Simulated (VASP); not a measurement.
# C₂NH₃O₂: constrained RPA: how the levels kept from screening move one pair's Coulomb integrals

C₂NH₃O₂, molecule in box, 8 atoms in the cell. PBE, constrained RPA for the effective Coulomb interaction; PAW potentials O_GW, C_GW, N_GW, H_GW (PBE set).

Room added around the molecule (Å): 8; Target states: HOMO and LUMO; Empty bands asked for: 377; Cutoff of the response function (eV): 80.

## Input

INCAR.step1:
```
SYSTEM = H3C2NO2
ENCUT = 420 ; PREC = Accurate
ISMEAR = -1 ; SIGMA = 0.02
LASPH = .True. ; EDIFF = 1E-7
GGA = PE ; ALGO = Normal
NELM = 150 ; LWAVE = .True.
LCHARG = .False.
```

INCAR.step2, as INCAR.step1 but for:
```
- NELM = 150
+ NELM = 40
+ NELMIN = 12
+ NBANDS = 391
+ LOPTICS = .True.
```

INCAR.step3:
```
SYSTEM = H3C2NO2
ENCUT = 420 ; PREC = Accurate
ISMEAR = -1 ; SIGMA = 0.02
LASPH = .True. ; GGA = PE
ALGO = CRPA ; NBANDS = 392
ENCUTGW = 80 ; PRECFOCK = Fast
LOCALIZED_BASIS = BLOCH ; LWAVE = .False.
LCHARG = .False. ; NTARGET_STATES = 14 15
```

INCAR.step4, as INCAR.step3 but for:
```
+ NCRPA_BANDS = 14 15
```

INCAR.step5 to INCAR.step6 change the same tag again: NCRPA_BANDS = 13 14 15 16, 12 13 14 15 16 17.

KPOINTS:
```
k-points
0
Gamma
  1 1 1
```

POSCAR:
```
H3C2NO2
1.0
   10.6000000000      0.0000000000      0.0000000000
    0.0000000000     11.8800000000      0.0000000000
    0.0000000000      0.0000000000      9.9500000000
O C N H
2 2 1 3
Direct
    0.3806745300      0.6038804700      0.5038341700
    0.5784575500      0.5378367000      0.4828693400
    0.4521556500      0.5094781100      0.4886381900
    0.4050896200      0.4027104300      0.5282663300
    0.4072122600      0.4171801400      0.4019648300
    0.4205235900      0.6631229000      0.4530301500
    0.6224292500      0.4790656600      0.4356733700
    0.3775707500      0.3368771000      0.5980351700
```

Commands (each step's output is kept before the next begins):
```
cat potpaw_PBE.64/O_GW/POTCAR potpaw_PBE.64/C_GW/POTCAR potpaw_PBE.64/N_GW/POTCAR potpaw_PBE.64/H_GW/POTCAR > POTCAR
cp INCAR.step1 INCAR
mpirun -np 4 vasp_std > vasp.out
cp INCAR.step2 INCAR
mpirun -np 4 vasp_std > vasp.out
cp INCAR.step3 INCAR
mpirun -np 4 vasp_std > vasp.out
rm WFULL*.tmp
cp INCAR.step4 INCAR
mpirun -np 4 vasp_std > vasp.out
rm WFULL*.tmp
cp INCAR.step5 INCAR
mpirun -np 4 vasp_std > vasp.out
rm WFULL*.tmp
cp INCAR.step6 INCAR
mpirun -np 4 vasp_std > vasp.out
```

## Result

- Smallest screened Coulomb mean in the table (eV): 7.63
- Largest (eV): 7.69

The same integrals with different levels kept from screening:

| Transitions left out of the screening | Number of target states | Screened Coulomb mean (eV) | Screened exchange between states (eV) | Bare exchange between states (eV) |
|---|---|---|---|---|
| nothing | 2 | 7.63 | 0.23 | 0.33 |
| HOMO and LUMO (bands 14 to 15) | 2 | 7.63 | 0.26 | 0.33 |
| HOMO-1 to LUMO+1 (bands 13 to 16) | 2 | 7.66 | 0.26 | 0.33 |
| HOMO-2 to LUMO+2 (bands 12 to 17) | 2 | 7.69 | 0.26 | 0.33 |

Target levels:

| Band | Energy (eV) | Occupation |
|---|---|---|
| 14 | -5.55 | 1.00 |
| 15 | -1.87 | 0.00 |

VASP 6.6.1 took 206 s on 4 cores (Intel Xeon Platinum 8259CL @ 2.50GHz (Skylake/Cascade Lake)), a shared host.
